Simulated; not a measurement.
TiAs, 2 atoms in the cell. Symmetry: Pm-3m, No. 221, cubic system. The conventional cell has a = 3.195 Å, b = 3.195 Å, c = 3.195 Å, α = 90.00°, β = 90.00°, γ = 90.00°. Ti (site symmetry m-3m) is surrounded by 8 As at 2.77 Å. As (site symmetry m-3m) has 8 Ti at 2.77 Å as nearest neighbours. The cell was built by a generator and needn't be a form met in nature.

| Quantity | Value |
| --- | --- |
| Program | unnamed code |
| Task | band structure |
| Functional | HSEsol |
| Potentials or basis | built-in PAW |
| Cutoff | 420 eV (not typed: the program's choice for these potentials) |
| k mesh | 4 × 4 × 4 |
| Occupations | fermi-dirac, width 0.05 eV |
| Spin | no spin polarisation |
| Path | [["G", "X", "M", "G", "R", "X"], ["M", "R"]] |
| Points for each segment of the path | 4 |

Hardware: 1 × NVIDIA H100 80GB HBM3 with 2 threads of AMD EPYC 7R13 Processor (Zen 3) (shared host).

Q: How long does it take, and how much memory?

A: Wall time 12 s on 1 × NVIDIA H100 80GB HBM3 with 2 threads of AMD EPYC 7R13 Processor (Zen 3), on a shared host, peak memory 1.7 GiB. Counts: scf iterations 17, plane waves 619, k points 10, bands 20.
